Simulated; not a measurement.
# Dielectric response of In2O3 (0001) films, part 2 of 3

Wanted: ε of corundum In2O3 (0001) by finite fields on slabs, and the band edges against the vacuum where run.

Plane-wave DFT, PBE, built-in PAW (the session's first sound run).

So far, gap on the k-mesh (eV): step 2 (relaxing the film, 15 atoms, units 3) 1.45; step 5 (applied field, field -0.05 V/Å) 1.45; step 7 (field 0.05 V/Å, other threshold, other force threshold) 1.45; step 8 (field -0.05 V/Å, other threshold, other force threshold) 1.45; step 10 (20 atoms, units 4) 1.31.

## Step 11: Single point on the relaxed film, 20 atoms, units 4

input.yaml reads:

```yaml
crystal:
  lattice:
    - [5.4900000019, 0.0, 0.0]
    - [-2.7450000009, 4.7544794684, 0.0]
    - [0.0, 0.0, 26.9865266667]
  atoms:
    - { symbol: In, position: [0.6666666667, 0.3333333333, 0.3545679768] }
    - { symbol: O, position: [0.2919316096, -0.0183001438, 0.3595147393] }
    - { symbol: O, position: [0.0183001438, 0.3102317534, 0.3595147393] }
    - { symbol: O, position: [0.6897682466, 0.7080683904, 0.3595147393] }
    - { symbol: In, position: [0.3333333333, 0.6666666667, 0.3959323019] }
    - { symbol: In, position: [0.0, 0.0, 0.4134111649] }
    - { symbol: O, position: [0.0264057418, 0.6633216198, 0.4525202441] }
    - { symbol: O, position: [0.3366783802, 0.363084122, 0.4525202441] }
    - { symbol: O, position: [0.636915878, 0.9735942582, 0.4525202441] }
    - { symbol: In, position: [0.6666666667, 0.3333333333, 0.4899226877] }
    - { symbol: In, position: [0.3333333333, 0.6666666667, 0.5100773122] }
    - { symbol: O, position: [0.9735942591, 0.3366783825, 0.5474797562] }
    - { symbol: O, position: [0.6633216175, 0.6369158766, 0.5474797562] }
    - { symbol: O, position: [0.3630841234, 0.0264057409, 0.5474797562] }
    - { symbol: In, position: [0.0, 0.0, 0.5865888351] }
    - { symbol: In, position: [0.6666666667, 0.3333333333, 0.6040676979] }
    - { symbol: O, position: [0.7080683892, 0.0183001432, 0.6404852604] }
    - { symbol: O, position: [-0.0183001432, 0.689768246, 0.6404852604] }
    - { symbol: O, position: [0.310231754, 0.2919316108, 0.6404852604] }
    - { symbol: In, position: [0.3333333333, 0.6666666667, 0.6454320234] }
kpoints:
  mp_grid: { grid: [6, 6, 1] }
hamiltonian:
  xc: pbe
scf:
  occupations: { method: fermi_dirac, width: 0.03 }
  convergence: { dr2_threshold: 1.0e-09 }
efield:
  axis: 3
  dipole_correction: true
  ramp_position: 0.97
  ramp_width: 0.06
output:
  eigenvalues: true
  write_potential: true
  write_density: true
  volumetric_format: npy
  elf: true
```

Launch:

```console
$ dft run input.yaml --threads 8 --pin off --max-ram 32768MiB --backend cpu --events-out ev --progress --plain --runs-dir out
```

Wall time 15 s (8 threads of Arm Neoverse V2, shared host); peak memory 2.6 GiB.

The gap is 1.31 eV, with the valence edge 6.13 eV and the conduction edge 4.83 eV under the upper vacuum level.

## Step 12: Atoms held, 20 atoms, units 4, field 0.05 V/Å

input.yaml: that of step 11 with these lines changed.

```diff
@@ -32,3 +32,3 @@
   occupations: { method: fermi_dirac, width: 0.03 }
-  convergence: { dr2_threshold: 1.0e-09 }
+  convergence: { dr2_threshold: 1.0e-10 }
 efield:
@@ -38,4 +38,4 @@
   ramp_width: 0.06
+  amplitude: 0.05
 output:
-  eigenvalues: true
   write_potential: true
@@ -43,2 +43 @@
   volumetric_format: npy
-  elf: true
```

Wall time 18 s (8 threads); peak memory 2.6 GiB.

The dipole is 0.0590 e·Å, and the gap on the mesh 1.279 eV.

## Step 13: Single point, 20 atoms, units 4, field -0.05 V/Å

input.yaml: that of step 12 with these lines changed.

```diff
@@ -38,3 +38,3 @@
   ramp_width: 0.06
-  amplitude: 0.05
+  amplitude: -0.05
 output:
```

Elapsed: 18 s, on 8 threads; peak memory 2.6 GiB.

The dipole is -0.0590 e·Å, and the gap on the mesh 1.279 eV.

## Step 14: Response with the atoms held, 20 atoms, units 4

This step: plane-wave DFT, PBE, built-in PAW; response to a field along the normal, atoms held.

Local field over the applied field, running mean. From the potentials at -0.05 and 0.05 V/Å; running mean over 2.418 Å, taken twice. Local field over applied field against z:

z (Å), local field over applied field and a bar from the least value:
```
        5      0.999 ##############################
        6      0.988 ##############################
        7      0.919 ###########################
        8      0.726 ####################
        9      0.453 ##########
       10      0.254 ##
       11      0.187 
       12      0.188 
       13      0.195 
       14      0.195 
       15      0.187 
       16      0.187 
       17      0.255 ###
       18      0.457 ##########
       19      0.730 ####################
       20      0.920 ###########################
       21      0.988 ##############################
       22      0.999 ##############################
```

The induced dipole is that of a conductor 8.17 Å thick.

## Step 15: Relaxation, 25 atoms, units 5

This step: plane-wave DFT, PBE, built-in PAW.

System of this step: In2O3 (0001), 5 units. The cell holds 25 atoms: 10 In and 15 O. Cell: a = 5.490 Å, b = 5.490 Å, c = 29.405 Å, α = 90.0°, β = 90.0°, γ = 120.0°. It derives from In2O3 (corundum In2O3). Vacuum lies along c.

input.yaml reads:

```yaml
crystal:
  lattice:
    - [5.49, 0.0, 0.0]
    - [-2.745, 4.75447947, 0.0]
    - [0.0, 0.0, 29.40486]
  atoms:
    - { symbol: In, position: [0.66666667, 0.33333333, 0.3060718534] }
    - { symbol: O, position: [0.298, 0.0, 0.3355147188] }
    - { symbol: O, position: [0.0, 0.298, 0.3355147188] }
    - { symbol: O, position: [0.702, 0.702, 0.3355147188] }
    - { symbol: In, position: [0.33333333, 0.66666667, 0.3649575841] }
    - { symbol: In, position: [0.0, 0.0, 0.388314494] }
    - { symbol: O, position: [0.03533333, 0.66666667, 0.4177573594] }
    - { symbol: O, position: [0.33333333, 0.36866667, 0.4177573594] }
[... 13 atom lines left out ...]
    - { symbol: O, position: [0.63133333, 0.66666667, 0.6644852812] }
    - { symbol: O, position: [0.33333333, 0.96466667, 0.6644852812] }
    - { symbol: O, position: [0.03533333, 0.36866667, 0.6644852812] }
    - { symbol: In, position: [0.66666667, 0.33333333, 0.6939281466] }
kpoints:
  mp_grid: { grid: [6, 6, 1] }
hamiltonian:
  xc: pbe
scf:
  occupations: { method: fermi_dirac, width: 0.03 }
  convergence: { dr2_threshold: 1.0e-09 }
efield:
  axis: 3
  dipole_correction: true
  ramp_position: 0.97
  ramp_width: 0.06
relax:
  f_tol: 0.003
  max_steps: 100
output:
  write_potential: true
  write_density: true
  volumetric_format: npy
```

Wall time 1.9 min (8 threads); peak memory 3.7 GiB; 14 min of CPU time.

Relaxation path:

| step | energy less that of the first step (eV) | largest force component (eV/Å) |
| --- | --- | --- |
| 1 | 0.0000 | 3.0248 |
| 2 | -1.3971 | 1.4813 |
| 3 | -2.0167 | 0.4996 |
| 4 | -2.1186 | 0.0970 |
| 5 | -2.1268 | 0.1403 |
| 6 | -2.1305 | 0.0136 |
| 7 | -2.1305 | 0.0030 |
| 8 | -2.1305 | 0.0013 |

Forces are held to the 3 operations that the run works with; a distortion that breaks them can't arise in this run.

The atoms that moved most (Å):

| atom | dx | dy | dz | length |
| --- | --- | --- | --- | --- |
| In25 | 0.000 | 0.000 | -0.498 | 0.498 |
| In1 | 0.000 | 0.000 | 0.498 | 0.498 |
| In6 | 0.000 | 0.000 | -0.312 | 0.312 |
| In20 | 0.000 | 0.000 | 0.312 | 0.312 |
| O24 | 0.065 | -0.065 | 0.205 | 0.224 |
| O22 | 0.023 | 0.089 | 0.205 | 0.224 |
| O4 | -0.088 | 0.024 | -0.205 | 0.224 |
| O3 | 0.065 | 0.065 | -0.205 | 0.224 |

The relaxed structure:

```cif
data_structure
_symmetry_space_group_name_H-M 'P 1'
_symmetry_Int_Tables_number 1
_cell_length_a 5.4900
_cell_length_b 5.4900
_cell_length_c 29.4049
_cell_angle_alpha 90.000
_cell_angle_beta 90.000
_cell_angle_gamma 120.000
_cell_volume 767.53
loop_
_atom_site_label
_atom_site_type_symbol
_atom_site_fract_x
_atom_site_fract_y
_atom_site_fract_z
_atom_site_occupancy
In1 In 0.66667 0.33333 0.32301 1
O2 O 0.29297 0.98137 0.32855 1
O3 O 0.01863 0.31159 0.32855 1
O4 O 0.68841 0.70703 0.32855 1
In5 In 0.33333 0.66667 0.36270 1
In6 In 0.00000 0.00000 0.37769 1
O7 O 0.02978 0.66736 0.41425 1
O8 O 0.33264 0.36242 0.41425 1
O9 O 0.63758 0.97022 0.41425 1
In10 In 0.66667 0.33333 0.44673 1
In11 In 0.33333 0.66667 0.46849 1
O12 O 0.96509 0.33333 0.50000 1
O13 O 0.66667 0.63175 0.50000 1
O14 O 0.36825 0.03491 0.50000 1
In15 In 0.00000 0.00000 0.53151 1
In16 In 0.66667 0.33333 0.55327 1
O17 O 0.69575 0.99931 0.58575 1
O18 O 0.00069 0.69644 0.58575 1
O19 O 0.30356 0.30425 0.58575 1
In20 In 0.33333 0.66667 0.62231 1
In21 In 0.00000 0.00000 0.63730 1
O22 O 0.64493 0.68529 0.67145 1
O23 O 0.31471 0.95963 0.67145 1
O24 O 0.04037 0.35507 0.67145 1
In25 In 0.66667 0.33333 0.67699 1
```

The relaxation took 8 steps and lowered the energy by 2.1 eV; the largest force on the free atoms ends at 0.0013 eV/Å.

The gap is 1.20 eV, with the valence edge 6.05 eV and the conduction edge 4.85 eV under the upper vacuum level.

## Step 16: Single point on the relaxed film, 25 atoms, units 5

input.yaml reads:

```yaml
crystal:
  lattice:
    - [5.4900000019, 0.0, 0.0]
    - [-2.7450000009, 4.7544794684, 0.0]
    - [0.0, 0.0, 29.40486]
  atoms:
    - { symbol: In, position: [0.6666666667, 0.3333333333, 0.3230069495] }
    - { symbol: O, position: [0.2929666237, -0.0186264963, 0.3285492868] }
    - { symbol: O, position: [0.0186264963, 0.31159312, 0.3285492868] }
    - { symbol: O, position: [0.68840688, 0.7070333763, 0.3285492868] }
    - { symbol: In, position: [0.3333333333, 0.6666666667, 0.3626950082] }
    - { symbol: In, position: [0.0, 0.0, 0.3776930509] }
    - { symbol: O, position: [0.0297773593, 0.6673594129, 0.4142467646] }
    - { symbol: O, position: [0.3326405871, 0.3624179464, 0.4142467646] }
[... 13 atom lines left out ...]
    - { symbol: O, position: [0.6449264545, 0.6852931638, 0.6714507133] }
    - { symbol: O, position: [0.3147068362, 0.9596332907, 0.6714507133] }
    - { symbol: O, position: [0.0403667093, 0.3550735455, 0.6714507133] }
    - { symbol: In, position: [0.6666666667, 0.3333333333, 0.67699305] }
kpoints:
  mp_grid: { grid: [6, 6, 1] }
hamiltonian:
  xc: pbe
scf:
  occupations: { method: fermi_dirac, width: 0.03 }
  convergence: { dr2_threshold: 1.0e-09 }
efield:
  axis: 3
  dipole_correction: true
  ramp_position: 0.97
  ramp_width: 0.06
output:
  eigenvalues: true
  write_potential: true
  write_density: true
  volumetric_format: npy
```

Run time: 23 s. Hardware: 8 threads; peak memory 3.4 GiB; 2.8 min of CPU time.

The gap is 1.20 eV, with the valence edge 6.05 eV and the conduction edge 4.85 eV under the upper vacuum level.

## Step 17: Single point, 25 atoms, units 5, field 0.05 V/Å

input.yaml: that of step 16 with these lines changed.

```diff
@@ -37,3 +37,3 @@
   occupations: { method: fermi_dirac, width: 0.03 }
-  convergence: { dr2_threshold: 1.0e-09 }
+  convergence: { dr2_threshold: 1.0e-10 }
 efield:
@@ -43,4 +43,4 @@
   ramp_width: 0.06
+  amplitude: 0.05
 output:
-  eigenvalues: true
   write_potential: true
```

Wall time 27 s (8 threads); peak memory 3.4 GiB.

The dipole is 0.0737 e·Å, and the gap on the mesh 1.164 eV.

## Step 18: Single point, 25 atoms, units 5, field -0.05 V/Å

input.yaml: that of step 17 with these lines changed.

```diff
@@ -43,3 +43,3 @@
   ramp_width: 0.06
-  amplitude: 0.05
+  amplitude: -0.05
 output:
```

Elapsed: 29 s, on 8 threads; peak memory 3.4 GiB.

The dipole is -0.0737 e·Å, and the gap on the mesh 1.164 eV.

## Step 19: Response with the atoms held, 25 atoms, units 5

This step: plane-wave DFT, PBE, built-in PAW; response to a field along the normal, atoms held.

Local field over the applied field, running mean. From the potentials at -0.05 and 0.05 V/Å; running mean over 2.418 Å, taken twice. The local field over applied field by z:

| z (Å) | local field over applied field |
| --- | --- |
| 5 | 0.998 |
| 6 | 0.986 |
| 7 | 0.910 |
| 8 | 0.710 |
| 9 | 0.437 |
| 10 | 0.246 |
| 11 | 0.186 |
| 12 | 0.188 |
| 13 | 0.196 |
| 14 | 0.199 |
| 15 | 0.199 |
| 16 | 0.197 |
| 17 | 0.192 |
| 18 | 0.184 |
| 19 | 0.208 |
| 20 | 0.343 |
| 21 | 0.600 |
| 22 | 0.844 |
| 23 | 0.968 |
| 24 | 0.996 |

The induced dipole is that of a conductor 10.21 Å thick.

## Step 20: Field on, atoms free, 25 atoms, units 5, field 0.05 V/Å

This step: plane-wave DFT, PBE, built-in PAW.

The same pair of relaxations in the field for this thickness.

input.yaml: that of step 18 with these lines changed.

```diff
@@ -43,3 +43,6 @@
   ramp_width: 0.06
-  amplitude: -0.05
+  amplitude: 0.05
+relax:
+  f_tol: 0.0006
+  max_steps: 70
 output:
```

The job ended after 96 s (8 threads; peak memory 3.7 GiB; 12 min of CPU time).

Step by step:

| step | energy less that of the first step (eV) | largest force component (eV/Å) |
| --- | --- | --- |
| 1 | 0.0000 | 0.0343 |
| 2 | -0.0005 | 0.0068 |
| 3 | -0.0005 | 0.0045 |
| 4 | -0.0005 | 0.0015 |
| 5 | -0.0005 | 0.0009 |
| 6 | -0.0005 | 0.0028 |
| 7 | -0.0005 | 0.0003 |

Relaxation step 6 was tried and not accepted.

Forces are held to the 3 operations that the run works with; a distortion that breaks them can't arise in this run.

Final coordinates:

```xyz
25
Lattice="5.4900 0.0000 0.0000 -2.7450 4.7545 0.0000 0.0000 0.0000 29.4049" Properties=species:S:1:pos:R:3
In    2.7450    1.5848    9.5069
O     1.6591   -0.0892    9.6596
O    -0.7523    1.4814    9.6596
O     1.8383    3.3623    9.6596
In    0.0000    3.1697   10.6647
In    0.0000    0.0000   11.1059
O    -1.6688    3.1719   12.1791
O     0.8325    1.7233   12.1791
O     0.8363    4.6138   12.1791
In    2.7450    1.5848   13.1378
In    0.0000    3.1697   13.7759
O     4.3833    1.5848   14.7016
O     1.9259    3.0037   14.7016
O     1.9258    0.1660   14.7016
In    0.0000    0.0000   15.6292
In    2.7450    1.5848   16.2705
O     3.8220   -0.0044   17.2223
O    -1.9072    3.3121   17.2223
O     0.8302    1.4467   17.2223
In    0.0000    3.1697   18.2989
In    0.0000    0.0000   18.7394
O     1.6600    3.2576   19.7426
O    -0.9061    4.5633   19.7426
O    -0.7538    1.6881   19.7426
In    2.7450    1.5848   19.9159
```

The relaxation took 7 steps and lowered the energy by 4.9e-4 eV; the largest force on the free atoms ends at 3.1e-4 eV/Å.

The dipole is 0.0932 e·Å, and the gap on the mesh 1.197 eV.

## Step 21: Relaxing in the field, 25 atoms, units 5, field -0.05 V/Å

input.yaml: that of step 20 with these lines changed.

```diff
@@ -43,3 +43,3 @@
   ramp_width: 0.06
-  amplitude: 0.05
+  amplitude: -0.05
 relax:
```

Elapsed: 94 s, on 8 threads; peak memory 3.7 GiB; 12 min of CPU time.

Relaxation path:

(Unchanged from step 20.)

Relaxation step 6 was tried and not accepted.

The run keeps the 3 symmetry operations that it works with, so distortions that break them were not tested.

Final coordinates:

```cif
data_structure
_symmetry_space_group_name_H-M 'P 1'
_symmetry_Int_Tables_number 1
_cell_length_a 5.4900
_cell_length_b 5.4900
_cell_length_c 29.4049
_cell_angle_alpha 90.000
_cell_angle_beta 90.000
_cell_angle_gamma 120.000
_cell_volume 767.53
loop_
_atom_site_label
_atom_site_type_symbol
_atom_site_fract_x
_atom_site_fract_y
_atom_site_fract_z
_atom_site_occupancy
In1 In 0.66667 0.33333 0.32270 1
O2 O 0.29312 0.98151 0.32859 1
O3 O 0.01849 0.31161 0.32859 1
O4 O 0.68839 0.70688 0.32859 1
In5 In 0.33333 0.66667 0.36271 1
In6 In 0.00000 0.00000 0.37769 1
O7 O 0.02997 0.66758 0.41430 1
O8 O 0.33242 0.36238 0.41430 1
O9 O 0.63762 0.97003 0.41430 1
In10 In 0.66667 0.33333 0.44667 1
In11 In 0.33333 0.66667 0.46848 1
O12 O 0.96508 0.33333 0.50003 1
O13 O 0.66667 0.63175 0.50003 1
O14 O 0.36825 0.03492 0.50003 1
In15 In 0.00000 0.00000 0.53151 1
In16 In 0.66667 0.33333 0.55321 1
O17 O 0.69579 0.99953 0.58581 1
O18 O 0.00047 0.69626 0.58581 1
O19 O 0.30374 0.30421 0.58581 1
In20 In 0.33333 0.66667 0.62231 1
In21 In 0.00000 0.00000 0.63731 1
O22 O 0.64491 0.68542 0.67150 1
O23 O 0.31458 0.95949 0.67150 1
O24 O 0.04051 0.35509 0.67150 1
In25 In 0.66667 0.33333 0.67669 1
```

The relaxation took 7 steps and lowered the energy by 4.9e-4 eV; the largest force on the free atoms ends at 3.1e-4 eV/Å.

The dipole is -0.0932 e·Å, and the gap on the mesh 1.197 eV.

## Step 22: Response with the atoms relaxed, 25 atoms, units 5

This step: plane-wave DFT, PBE, built-in PAW; response to a field along the normal, atoms relaxed.

Local field over the applied field, running mean. From the potentials at -0.05 and 0.05 V/Å; running mean over 2.418 Å, taken twice. Local field over applied field against z:

| z (Å) | local field over applied field |
| --- | --- |
| 5.0 | 0.999 |
| 5.5 | 0.999 |
| 6.0 | 1.00 |
| 6.5 | 1.02 |
| 7.0 | 0.959 |
| 7.5 | 0.792 |
| 8.0 | 0.543 |
| 8.5 | 0.268 |
| 9.0 | -0.0436 |
| 9.5 | -0.204 |
| 10.0 | -0.175 |
| 10.5 | -0.00741 |
| 11.0 | 0.103 |
| 11.5 | 0.191 |
| 12.0 | 0.227 |
| 12.5 | 0.142 |
| 13.0 | 0.0283 |
| 13.5 | 0.0285 |
| 14.0 | 0.0588 |
| 14.5 | 0.0475 |
| 15.0 | 0.0513 |
| 15.5 | 0.0551 |
| 16.0 | 0.0237 |
| 16.5 | 0.0391 |
| 17.0 | 0.167 |
| 17.5 | 0.228 |
| 18.0 | 0.178 |
| 18.5 | 0.0844 |
| 19.0 | -0.0375 |
| 19.5 | -0.194 |
| 20.0 | -0.189 |
| 20.5 | 0.00995 |
| 21.0 | 0.323 |
| 21.5 | 0.594 |
| 22.0 | 0.829 |
| 22.5 | 0.982 |
| 23.0 | 1.02 |
| 23.5 | 1.00 |
| 24.0 | 0.999 |
| 24.5 | 1.000 |

The induced dipole is that of a conductor 12.93 Å thick.

## Step 23: Relaxation, 30 atoms, units 6

This step: plane-wave DFT, PBE, built-in PAW.

System of this step: In2O3 (0001), 6 units. The cell holds 30 atoms: 12 In and 18 O. Cell: a = 5.490 Å, b = 5.490 Å, c = 31.823 Å, α = 90.0°, β = 90.0°, γ = 120.0°. It derives from In2O3 (corundum In2O3). Vacuum lies along c.

input.yaml reads:

```yaml
crystal:
  lattice:
    - [5.49, 0.0, 0.0]
    - [-2.745, 4.75447947, 0.0]
    - [0.0, 0.0, 31.8231933333]
  atoms:
    - { symbol: In, position: [0.66666667, 0.33333333, 0.2828125985] }
    - { symbol: O, position: [0.298, 0.0, 0.3100180183] }
    - { symbol: O, position: [0.0, 0.298, 0.3100180183] }
    - { symbol: O, position: [0.702, 0.702, 0.3100180183] }
    - { symbol: In, position: [0.33333333, 0.66666667, 0.3372234381] }
    - { symbol: In, position: [0.0, 0.0, 0.3588053912] }
    - { symbol: O, position: [0.03533333, 0.66666667, 0.386010811] }
    - { symbol: O, position: [0.33333333, 0.36866667, 0.386010811] }
[... 18 atom lines left out ...]
    - { symbol: O, position: [0.36866667, 0.33333333, 0.6899819817] }
    - { symbol: O, position: [0.66666667, 0.03533333, 0.6899819817] }
    - { symbol: O, position: [0.96466667, 0.63133333, 0.6899819817] }
    - { symbol: In, position: [0.0, 0.0, 0.7171874015] }
kpoints:
  mp_grid: { grid: [6, 6, 1] }
hamiltonian:
  xc: pbe
scf:
  occupations: { method: fermi_dirac, width: 0.03 }
  convergence: { dr2_threshold: 1.0e-09 }
efield:
  axis: 3
  dipole_correction: true
  ramp_position: 0.97
  ramp_width: 0.06
relax:
  f_tol: 0.003
  max_steps: 100
output:
  write_potential: true
  write_density: true
  volumetric_format: npy
```

Wall time 3.1 min (8 threads); peak memory 4.7 GiB.

Step by step:

| step | energy less that of the first step (eV) | largest force component (eV/Å) |
| --- | --- | --- |
| 1 | 0.0000 | 3.0430 |
| 2 | -1.4032 | 1.4805 |
| 3 | -2.1048 | 0.5018 |
| 4 | -2.1812 | 0.1726 |
| 5 | -2.1801 | 0.2838 |
| 6 | -2.1892 | 0.0243 |
| 7 | -2.1900 | 0.0105 |
| 8 | -2.1901 | 0.0102 |
| 9 | -2.1901 | 0.0004 |

Relaxation step 5 was tried and not accepted.

The run keeps the 3 symmetry operations that it works with, so distortions that break them were not tested.

The atoms that moved most (Å):

| atom | dx | dy | dz | length |
| --- | --- | --- | --- | --- |
| In1 | 0.000 | 0.000 | 0.464 | 0.464 |
| In30 | 0.000 | 0.000 | -0.464 | 0.464 |
| In6 | 0.000 | 0.000 | -0.352 | 0.352 |
| In25 | 0.000 | 0.000 | 0.352 | 0.352 |
| O4 | -0.089 | 0.024 | -0.243 | 0.260 |
| O3 | 0.065 | 0.065 | -0.243 | 0.260 |
| O2 | 0.024 | -0.089 | -0.243 | 0.260 |
| O27 | -0.024 | 0.089 | 0.243 | 0.260 |

The relaxation took 9 steps and lowered the energy by 2.2 eV; the largest force on the free atoms ends at 4.1e-4 eV/Å.

The gap is 1.15 eV, with the valence edge 6.06 eV and the conduction edge 4.91 eV under the upper vacuum level.

(Part 2 of 3 ends here.)

[Logs are printed without paths, hosts, clocks, repeated set-up lines and the standing remarks that a program may print on its own settings, such as how far it seeks lower states.]

[Hosts, paths, dates, database ids (printed as entryN), source tags and the programs' standing remarks are cut or masked in the printed files.]

[Maps of the electrostatic potential energy from the program leave out the sawtooth potential of an applied field or a dipole correction, so their vacuum need not be flat; planar profiles and work functions include it.]
